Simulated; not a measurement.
Method: DFT PBE, scalar-relativistic, plane waves, PAW. All cells share a 420 eV cutoff and Γ-centred k meshes spaced at most about 0.3 Å⁻¹ (about 0.25 or finer for metals, 2π included). Collinear spin in cells that started with moments and kept them past the coarse steps, no spin elsewhere.

Temperature and zero-point effects are left out.

Two forms of CuRu were relaxed alike.

A. (site moments Cu 0.1; Ru 1.3 μB)

```
CELL_PARAMETERS angstrom
0.00000 2.46762 2.46762
2.46762 0.00000 2.46762
2.46762 2.46762 0.00000
ATOMIC_POSITIONS crystal
Cu 0.50000 0.50000 0.50000
Ru 0.00000 0.00000 0.00000
```

B. (site moments Cu 0.2 (×2); Ru 1.1 (×2) μB)

```
CELL_PARAMETERS angstrom
3.81508 0.00000 0.00000
-1.90754 3.30396 0.00000
0.00000 0.00000 4.74138
ATOMIC_POSITIONS crystal
Cu 0.00000 0.00000 0.00000
Cu 0.00000 0.00000 0.50000
Ru 0.33333 0.66667 0.25000
Ru 0.66667 0.33333 0.75000
```

Task: Which would you expect to be lower, and how large is the difference?

Result: B is lower, by 99 meV/atom. A has the rock salt type, space group Fm-3m (No. 225), 15.0 Å³/atom and no gap on its mesh; B has the nickel arsenide type, space group P6_3/mmc (No. 194), 14.9 Å³/atom and no gap. Counting all near atoms (those within 1.25 times the shortest distance at each site), A has Cu 6, Ru 6 and B has Cu 8, Ru 6. Even the lower one lies +1.06 eV/atom against the reference forms of the elements (uncorrected), so neither is stable at this level. In A, Cu is surrounded by 6 Ru at 2.47 Å; Ru is surrounded by 6 Cu at 2.47 Å. In B, Cu has 2 Cu at 2.37 Å and 6 Ru at 2.50 Å; around Ru lie 6 Cu at 2.50 Å. Both come from invented guesses. A third cell relaxed alike, in P4/mmm, lies 0.68 eV/atom below the lower of the two.

The magnetic state reached may not be the lowest. Cells relaxed within their symmetry can be saddle points. Some structure types and database cells were kept out of the candidates from the start, so a known form may be missing.

The nickel arsenide form probably wins because it adds close Cu–Cu contacts along the chains while keeping six Ru around each Cu, at the cost of only slightly longer Cu–Ru bonds. With little charge transfer between two metals of similar electronegativity, there is no ionic gain to reward strict alternation of unlike neighbours, and delocalised metallic bonding favours more neighbours. Both frameworks remain open by the standards of close-packed metals, which fits their high energy relative to the elements and the much lower energy of the P4/mmm cell. The preference for B is thus a ranking of two unfavourable arrangements, not a prediction of the CuRu ground state.

The unfavourable energies agree with the well-known immiscibility of copper and ruthenium in the bulk. The sizeable Ru moments contrast with nonmagnetic elemental ruthenium; the loss of close Ru–Ru contacts probably narrows the 4d band and strengthens the exchange instability. They therefore say little about magnetism in a densely packed Cu–Ru alloy.

Time and hardware: 3 of the runs behind this (PBE cell relaxation; inputs of 2 to 4 atoms) took 48 s to 2.9 min of wall time each, on one thread of Intel Xeon 6975P-C (Granite Rapids). Launch command: `dft run input.yaml --threads 1 --pin off --max-ram 2560MiB --backend cpu --events-out ev --progress --plain --runs-dir out`. The hosts were shared, and the program was a development build.
